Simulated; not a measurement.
A run on B₂SbN, ordered on the zincblende lattice (P-4m2) with 4 atoms a cell left the output below. The starting cell was estimated from covalent radii.

Starting structure:
```
CELL_PARAMETERS angstrom
3.01214 0.00000 0.00000
0.00000 3.01214 0.00000
0.00000 0.00000 4.25981
ATOMIC_POSITIONS crystal
N 0.00000 0.00000 0.00000
B 0.00000 0.50000 0.75000
Sb 0.50000 0.50000 0.50000
B 0.50000 0.00000 0.25000
```

Abridged output:
```
Pseudopotential: N, paw, valence charge 5, recommended cutoff 420 eV (normal)
Pseudopotential: B, paw, valence charge 3, recommended cutoff 420 eV (normal)
Pseudopotential: Sb, paw, valence charge 15, recommended cutoff 420 eV (normal)
Functional definition: PBE
Crystal: 4 atoms, lattice volume = 38.649 Å³
Basis set: ecut = 420 eV, 727 PW (Γ)
Bands: 17, of which v1, the nominal top of the filled ones, is band 13 counted from 1 (12 counted from 0)
Symmetry: 8 space group operations
Space group: P-4m2 (ITA 115)
k-points: 60 of 384 (time reversal used)
preconditioner: auto → none  [metal: Δε(μ)=0.034 eV  σ=0.020 eV  ℏωp=30.5 eV  sad-step TF]
relax step 1: F+E_penalty+E_count = -7172.09410420 eV  max|allowed force component| = 1.257e1 eV/Å  Δτ_max = 0.0000 Å  P = +86.161 GPa  Ω = 38.649 Å³
relax step 2: F+E_penalty+E_count = -7176.51128003 eV  max|allowed force component| = 3.830e0 eV/Å  Δτ_max = 0.1910 Å  P = +24.467 GPa  Ω = 42.919 Å³
relax step 3: F+E_penalty+E_count = -7177.20753749 eV  max|allowed force component| = 1.149e0 eV/Å  Δτ_max = 0.0862 Å  P = +6.810 GPa  Ω = 44.871 Å³
relax step 4: F+E_penalty+E_count = -7177.28690485 eV  max|allowed force component| = 1.390e-1 eV/Å  Δτ_max = 0.0460 Å  P = +2.212 GPa  Ω = 45.273 Å³
relax step 5: F+E_penalty+E_count = -7177.28749807 eV  max|allowed force component| = 5.652e-2 eV/Å  Δτ_max = 0.0019 Å  P = -1.096 GPa  Ω = 46.186 Å³
relax step 6: F+E_penalty+E_count = -7177.29002286 eV  max|allowed force component| = 1.296e-2 eV/Å  Δτ_max = 0.0053 Å  P = +0.002 GPa  Ω = 45.822 Å³
relax step 7: F+E_penalty+E_count = -7177.29006437 eV  max|allowed force component| = 2.228e-3 eV/Å  Δτ_max = 0.0008 Å  P = -0.006 GPa  Ω = 45.812 Å³
relax step 8: F+E_penalty+E_count = -7177.32639209 eV  max|allowed force component| = 3.867e-3 eV/Å  Δτ_max = 0.0000 Å  P = +0.901 GPa  Ω = 45.812 Å³  (SCF on a basis re-selected at this cell)
relax step 9: F+E_penalty+E_count = -7177.32657301 eV  max|allowed force component| = 2.614e-2 eV/Å  Δτ_max = 0.0023 Å  P = +0.082 GPa  Ω = 46.064 Å³
relax step 10: F+E_penalty+E_count = -7177.32660824 eV  max|allowed force component| = 4.594e-4 eV/Å  Δτ_max = 0.0011 Å  P = +0.009 GPa  Ω = 46.074 Å³
relax step 11: F+E_penalty+E_count = -7177.32721524 eV  max|allowed force component| = 5.504e-4 eV/Å  Δτ_max = 0.0000 Å  P = +0.012 GPa  Ω = 46.074 Å³  (SCF on a basis re-selected at this cell)
Free energy (F): -7177.327215 eV
Internal energy: -7177.325468 eV  (E = F + TS)
E sigma→0 (E₀):  -7177.326342 eV
Entropy (-TS):   -0.001747 eV (-0.437 meV/atom)
Fermi energy:    12.444295 eV
--- Stress (GPa, compression-positive) ---
        0.015960       0.000000       0.000000
        0.000000       0.015960       0.000000
        0.000000       0.000000       0.003598
  P = ⅓ Tr σ = 0.0118 GPa (0.118 kbar)
--- Relaxed structure (9 steps of the walk, 9 accepted, 2 SCFs on fresh bases) ---
  F+E_penalty+E_count = -7177.32721524 eV   max|allowed force component| = 5.504e-4 eV/Å
  cell:  # Å, volume = 46.0741 Å³
    - [3.152145, 0.000000, 0.000000]
    - [0.000000, 3.152145, 0.000000]
    - [0.000000, 0.000000, 4.637074]
  atoms:
    - { symbol: N, position: [0.000000, 0.000000, 0.000000] }
    - { symbol: B, position: [0.000000, 0.500000, 0.826563] }
    - { symbol: Sb, position: [0.500000, 0.500000, 0.500000] }
    - { symbol: B, position: [0.500000, 0.000000, 0.173437] }
```

**Question.** What input produced it? Give the YAML.

**Answer.**
```yaml
crystal:
  # lattice and atoms as above
kpoints:
  mp_grid: { grid: [8, 8, 6] }
hamiltonian:
  xc: pbe
scf:
  occupations: { method: fermi_dirac, width: 0.02 }
relax:
  f_tol: 0.005
  cell: {}
```
The relax steps with a changing cell volume need the relax block with cell. This is the file that was run; thresholds and some counts can't be read off the log exactly.

These are computed values for a spin-unpolarised cell that may be hypothetical; none is a measurement.

Wall time of the runs with 4 atoms in the input: PBE band structure, 3 s; PBE relaxation, 18 s. They ran on 2 threads (processor not recorded). This isn't a like-for-like benchmark. The program was a development build.
